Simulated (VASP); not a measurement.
# VASP 6.6.1 run: TlBr

INCAR

```
NBANDS = 17
EDIFF = 1E-7
NELM = 99
LASPH = .TRUE.
PREC = Accurate
ENCUT = 520
GGA = PE
NSW = 0
LREAL = .FALSE.
ISIF = 2
LWAVE = .FALSE.
NELMDL = 0
IBRION = -1
ISMEAR = 0
SIGMA = 0.2
LCHARG = .FALSE.
```

KPOINTS

```
KPOINTS created by Atomic Simulation Environment
0
Gamma
6 6 6
0 0 0
```

POSCAR

```
Tl Br
 1.0000000000000000
    -0.0000000000000000    3.3407209143766226    3.3407209143766226
     3.3407209143766226   -0.0000000000000000    3.3407209143766226
     3.3407209143766226    3.3407209143766226   -0.0000000000000000
 Tl  Br
   1   1
Cartesian
 -0.0000000000000000 -0.0000000000000000 -0.0000000000000000
  3.3407209143766226  3.3407209143766226  3.3407209143766226
```

The recommended PBE PAW datasets give the neutral cell 20 valence electrons.

Command

```
mpirun -np 1 vasp_std
```

**Question.** How does this run end, and what does it give?

**Answer.** It converged. Results: gap between bands v and c on the k mesh 2.17 eV; least direct gap on the k mesh 2.17 eV; pressure 0.7 GPa. Band v is the last that the valence electrons fill when counted band by band, and c is the next.

OSZICAR

```
N       E                     dE             d eps       ncg     rms          rms(c)
DAV:   1     0.950030863302E+02    0.95003E+02   -0.95087E+03   560   0.100E+03
DAV:   2    -0.175801890620E+01   -0.96761E+02   -0.94295E+02   672   0.212E+02
DAV:   3    -0.583157544677E+01   -0.40736E+01   -0.40617E+01   613   0.376E+01
DAV:   4    -0.586113114287E+01   -0.29556E-01   -0.29553E-01   710   0.382E+00
DAV:   5    -0.586142384379E+01   -0.29270E-03   -0.29270E-03   698   0.363E-01    0.282E+00
DAV:   6    -0.563690472915E+01    0.22452E+00   -0.42375E-01   591   0.280E+00    0.159E+00
DAV:   7    -0.562390845428E+01    0.12996E-01   -0.13464E-01   616   0.141E+00    0.811E-01
DAV:   8    -0.562938277626E+01   -0.54743E-02   -0.17468E-02   602   0.828E-01    0.189E-01
DAV:   9    -0.562909856233E+01    0.28421E-03   -0.27762E-03   636   0.267E-01    0.632E-02
DAV:  10    -0.562938447025E+01   -0.28591E-03   -0.43727E-04   592   0.103E-01    0.240E-02
DAV:  11    -0.562940227412E+01   -0.17804E-04   -0.60306E-05   666   0.471E-02    0.664E-03
DAV:  12    -0.562940724218E+01   -0.49681E-05   -0.97521E-06   581   0.173E-02    0.237E-03
DAV:  13    -0.562940785092E+01   -0.60875E-06   -0.80438E-07   673   0.469E-03    0.102E-03
DAV:  14    -0.562940791648E+01   -0.65563E-07   -0.12565E-07   482   0.156E-03
   1 F= -.56294079E+01 E0= -.56294079E+01  d E =-.107607E-11
```

On sound settings PBE gives a gap of 2.17 eV on its mesh and a pressure of 0.7 GPa for the intended cell.

The VASP run behind this (2 atoms in its input) took 25 s on one MPI rank of Intel Xeon Platinum 8488C. The host was shared, so the time is rough.
